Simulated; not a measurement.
CCHF (chair-type functionalised monolayer): the band gap by level of theory

All numbers come from an electronic-structure code. The cell comes from a prototype generator: it can be a known phase or a hypothetical one. Spin polarisation is off.

The cell is a free-standing chair-type functionalised monolayer of CCHF; cell and atoms were relaxed with r2SCAN. In-plane lattice: a = 2.556 Å, b = 2.556 Å, γ = 120.0°; thickness between the outer nuclei 2.94 Å. Around C lie 1 H at 1.10 Å and 3 C at 1.55 Å; around C lie 1 F at 1.36 Å and 3 C at 1.55 Å; around H lie 1 C at 1.10 Å; around F lie 1 C at 1.36 Å.

```
CELL_PARAMETERS angstrom
2.55564 0.00000 0.00000
-1.27782 2.21325 0.00000
0.00000 0.00000 29.29293
ATOMIC_POSITIONS crystal
C 0.33333 0.66667 0.35037
C 0.66667 0.33333 0.33415
H 0.33333 0.66667 0.38787
F 0.66667 0.33333 0.28757
```
The sheet repeats along a and b alone.

Relaxed lattice by functional, symmetry kept:

| functional | k mesh | a (Å) | thickness (Å) |
| --- | --- | --- | --- |
| PBE | 12×12×1 | 2.573 | 2.95 |
| r2SCAN | 12×12×1 | 2.556 | 2.94 |
| PBEsol | 12×12×1 | 2.554 | 2.95 |
| LDA | 12×12×1 | 2.530 | 2.94 |
| HSE06 | 9×9×1 | 2.551 | 2.93 |

Band edges at fixed r2SCAN geometry:
```csv
level,k mesh,gap (eV),kind,edges,least direct gap (eV),rough cost
LDA,12×12×1,2.61,direct,Γ,2.61,12 core-seconds
PBE,12×12×1,2.57,direct,Γ,2.57,21 core-seconds
r2SCAN,12×12×1,3.18,direct,Γ,3.18,30 core-seconds
r2SCANh,9×9×1,3.79,direct,Γ,3.79,11 core-minutes
HSE06,9×9×1,3.65,direct,Γ,3.65,7 core-minutes
PBE0,9×9×1,4.30,direct,Γ,4.30,7 core-minutes
Hartree-Fock,9×9×1,7.78,direct,Γ,7.78,10 core-minutes
```
PBE: smearing of 0.02 eV; the others have fixed occupations.
Wave cutoffs: 420 eV, 500 eV (r2SCAN, r2SCANh).
Costs come from shared machines and give only the order; PBE's includes the band path. The runs had 4 threads of Arm Neoverse N1, on a shared host.

HSE06 gives a direct gap of 3.65 eV at Γ.

r2SCAN covers 56 % of the step from PBE to HSE06, while HSE06 needs about 15 times r2SCAN's rough cost (on a coarser mesh). All these functionals give a gap of the same kind, direct.

The meshes of the hybrids are coarse, so their gaps aren't converged to the digits shown.

For some runs the program warns that the potential is rough where the density is thin, which bears on empty states near the vacuum.
